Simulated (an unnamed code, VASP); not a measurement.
## Two plane-wave programs on Ni

File INCAR:

```
SYSTEM = Ni
ALGO = Normal ; EDIFF = 1E-7
ENCUT = 520 ; GGA = PE
ISIF = 2 ; ISMEAR = 1
LASPH = .True. ; LCHARG = .True.
LELF = .True. ; LREAL = .False.
LVHAR = .True. ; LWAVE = .False.
NBANDS = 11 ; NELM = 100
PREC = Accurate ; SIGMA = 0.2
```

File KPOINTS:

```
k-points
0
Gamma
  15 15 15
  0 0 0
```

The input POSCAR:

```
Ni
1.0
    0.0000000000      1.7572466680      1.7572466680
    1.7572466680      0.0000000000      1.7572466680
    1.7572466680      1.7572466680      0.0000000000
Ni
1
Direct
    0.0000000000      0.0000000000      0.0000000000
```

Input for the unnamed code:

```yaml
crystal:
  lattice:
    - [0.0, 1.757246668, 1.757246668]
    - [1.757246668, 0.0, 1.757246668]
    - [1.757246668, 1.757246668, 0.0]
  atoms:
    - { symbol: Ni, position: [0.0, 0.0, 0.0] }
hamiltonian:
  xc: pbe
  pseudopotentials:
    kind: paw
    paw:
      Ni: "pseudopotentials/Ni.paw"
basis:
  ecutwfc: 420
  fft_grid_basis: typed
kpoints:
  mp_grid: { grid: [15, 15, 15], shift: [0, 0, 0] }
magnetization:
  spin_polarized: false
scf:
  occupations: { method: methfessel_paxton, width: 0.2 }
  lower_state_search: "off"
output:
  stress: true
```

Alike in both runs: task single point; functional PBE; k mesh 15 × 15 × 15; occupations methfessel-paxton of order 1, width 0.2 eV; no spin polarisation.

|  | VASP | unnamed code |
| --- | --- | --- |
| version | VASP 6.6.1 | unnamed code |
| potentials or method | VASP PAW PBE potentials, release 64 (Ni) | plane waves (420 eV) with PAW, scalar-relativistic |
| plane-wave cutoff (eV) | 520 | 420 |
| valence electrons in the cell | 10 | 18 |

```tsv
	VASP	unnamed code	unnamed code less VASP
pressure (GPa)	-0.6	-0.6	+0.01
```

With one functional, cell and mesh, what is left measures potentials, basis and numerics. The two sets of potentials don't hold the same shells in valence.

Caveats: the run has no spin polarisation. Spin polarisation is off, so any magnetic state and its effect on volume and gap are missing.

Cost of the runs:

|  | unnamed code | VASP |
| --- | --- | --- |
| wall time | 1.5 s | not given |
| run on | 1 thread | 1 core |
| processor | Intel Xeon Platinum 8259CL (Skylake/Cascade Lake) | AMD EPYC 7R13 |
| launch command | `dft run input.yaml --threads 1 --pin off --max-ram 3584MiB --backend cpu --events-out ev --progress --plain --runs-dir out` | `mpirun -np 1 vasp_std > vasp.out` |

Each time is that of a single run on a host shared with other jobs, which can slow it. A run may also have computed things that aren't shown. The unnamed code was a development build.
